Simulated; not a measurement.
All numbers below come from DFT PBE, scalar-relativistic, plane waves, PAW. Settings: cutoff 420 eV, Γ-centred meshes spaced at most about 0.3 Å⁻¹ (2π included), Gaussian smearing. No spin polarisation.

These are static total energies at zero pressure.

Question: Which of these relaxed structures of ScAl2N3 is the lowest in energy?
A.

```xyz
6
Lattice="3.1535 0.0000 0.0000 -1.5767 2.7310 0.0000 0.0000 0.0000 8.0009" Properties=species:S:1:pos:R:3 pbc="T T T"
Sc    0.0000    0.0000    1.7940
Al    1.5767    0.9103    4.5555
Al    0.0000    0.0000    7.0886
N     1.5767    0.9103    2.6977
N     0.0000    0.0000    5.2074
N     0.0000    1.8207    7.8602
```

B.

```xyz
12
Lattice="5.6772 0.0000 0.0000 -2.8386 4.9166 0.0000 0.0000 0.0000 5.0974" Properties=species:S:1:pos:R:3 pbc="T T T"
Sc    2.8386    1.6389    5.0288
Sc    0.0000    3.2778    5.0288
Al   -0.9255    1.6031    2.5499
Al    1.9131    3.3136    2.5499
Al    1.8510    0.0000    2.5499
Al    0.0000    0.0000    5.0850
N    -0.8775    1.5198    4.4432
N     1.9612    3.3968    4.4432
N     1.7549    0.0000    4.4432
N     2.8386    1.6389    2.0857
N     0.0000    3.2778    2.0857
N     0.0000    0.0000    1.9128
```

Answer: B. The other, A, lies 81 meV/atom higher. Forms: B P31m; A P3m1. Counting N atoms around Al and Sc (those within 1.25 times the shortest such distance or 1.15 times the sum of covalent radii, 1.27 where that leaves under three; a plus sign parts nearer from farther groups): B has Sc 4, Al 4; A has Sc 3+3, Al 4. Both come from invented guesses. The lowest form computed isn't among them: it has Sc and Al ordered on wurtzite sites, space group Cmc2_1 (No. 36), 11.7 Å³/atom and lies 42 meV/atom below the best shown.

Cells relaxed within their symmetry can be saddle points. Some types were kept out of the candidates beforehand, so the set may lack a known form.
